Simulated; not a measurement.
What a trial cell of Be₃P₂ relaxes into

All numbers below come from an electronic-structure code, DFT PBE, scalar-relativistic, plane waves, PAW. Cutoff 420 eV, Γ-centred k mesh, Gaussian smearing, no spin polarisation in the final step.

The start puts Be₃P₂ on the sites of a reported Th3Ga2 cell (P4/mbm, No. 127), with P in place of Ga, Be in place of Th, at a guessed volume.

```
CELL_PARAMETERS angstrom
6.35717 0.00000 0.00000
0.00000 6.35717 0.00000
0.00000 0.00000 3.35658
ATOMIC_POSITIONS crystal
Be 0.00000 0.00000 0.00000
Be 0.50000 0.50000 0.00000
Be 0.17680 0.67680 0.50000
Be 0.32320 0.17680 0.50000
Be 0.82320 0.32320 0.50000
Be 0.67680 0.82320 0.50000
P 0.38270 0.88270 0.00000
P 0.11730 0.38270 0.00000
P 0.61730 0.11730 0.00000
P 0.88270 0.61730 0.00000
```

Cell and atoms relax at zero pressure; the relaxation can't lower the symmetry of the start. After a coarse first stage the cell is made exact in the group found at 0.06 Å.

Formation energies are uncorrected and refer to the elements' standard structures at the same level.

(1) Which crystal results?

(2) What are its volume, energy, density and gap?

## Answers

(1) It keeps P4/mbm (No. 127), but not the shape of the type it started on. Conventional cell: a = 6.118 Å, c = 3.136 Å. Around Be on Wyckoff site a (2 atoms of the primitive cell) lie 4 P at 2.25 Å; Be on Wyckoff site h (4 atoms of the primitive cell) has 1 Be at 2.16 Å and 6 P at 2.32–2.44 Å; around P lie 8 Be at 2.25–2.44 Å.

```cif
data_structure
_symmetry_space_group_name_H-M 'P4/mbm'
_symmetry_Int_Tables_number 127
_cell_length_a 6.1179
_cell_length_b 6.1179
_cell_length_c 3.1357
_cell_angle_alpha 90.000
_cell_angle_beta 90.000
_cell_angle_gamma 90.000
_cell_volume 117.37
loop_
_atom_site_label
_atom_site_type_symbol
_atom_site_symmetry_multiplicity
_atom_site_Wyckoff_symbol
_atom_site_fract_x
_atom_site_fract_y
_atom_site_fract_z
_atom_site_occupancy
Be1 Be 2 a 0.00000 0.00000 0.00000 1
Be2 Be 4 h 0.12496 0.62496 0.50000 1
P1 P 4 g 0.32294 0.82294 0.00000 1
```

(2) The volume per atom is 11.74 Å³. The density is 2.52 g/cm³. The energy over the elements is 0.30 eV/atom. The gap on the 6×6×12 mesh is 0 eV (a metal).

The final run used a 6×6×12 mesh on its 10-atom cell and 0.10 eV smearing. The k mesh leaves about 4 meV/atom of noise in metals. Symmetry constrained the relaxation, so the result can be a saddle point.

Cost: 3 runs of about 2.9 core-minutes in all, on Arm Neoverse V2 (shared hosts).